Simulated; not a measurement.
Method: HSE06, scalar-relativistic; no spin polarisation; PAW, 420 eV, Γ-centred 6×6×6 mesh, 0.05 eV Gaussian smearing. The datasets are the program's generated set soft_2.

A crystal of composition XTe, relaxed at this level of theory, gives this pattern between 10° and 80°.

Cu Kα1 powder pattern (kinematic, no thermal factors).
```
2θ (°)  relative intensity
 25.59                   6
 29.63                 100
 42.39                  77
 50.17                   3
 52.57                  27
 61.51                  13
 67.73                   1
 69.74                  35
 77.55                  26
```

Question: Which lattice and cell does the pattern come from?

Answer: Cubic, space group Fm-3m (No. 225), a = 6.026 Å, b = 6.026 Å, c = 6.026 Å, α = 90.00°, β = 90.00°, γ = 90.00°. The line positions fix the lattice at most, not the space group, and lines under 1 % of the strongest aren't listed; this is the group of the computed cell.

The calculation on XTe, where X is one element, gave:

```yaml
Band_gap: zero (metallic)
Density_of_states_at_the_Fermi_level: about 0.6 states/(eV·atom)
f_electrons_orthogonalised_atomic_orbitals: X 14.00
Bulk_modulus_Birch–Murnaghan: 71 GPa
Pressure_derivative_B0′: 4.4
```

Sites: X on 4b, Te on 4a.

Question: Which element is X?
A. Yb
B. Lu
C. Hf
D. Tm

Answer: B. X is Lu, so the compound is LuTe.

The start was a prototype's sites filled with these elements; the Crystallography Open Database holds the compound in this structure.

Spin–orbit coupling, which matters for such heavy elements, is left out. The cell is a metal with an odd number of electrons, and spin polarisation wasn't tried. Pressures of hybrids are less tightly converged. For a metal under a hybrid functional this mesh is coarse.

Run times: 5 of the runs behind this (HSE06 single point; inputs of 2 atoms) needed 30 s to 3 min of wall time each (median 32 s), on 4 threads of Intel Xeon Platinum 8259CL (Skylake/Cascade Lake). Launch command: `dft run input.yaml --threads 4 --pin off --max-ram 8192MiB --backend cpu --events-out ev --progress --plain --runs-dir out`. The hosts were shared, so the times are rough. The program was a development build.
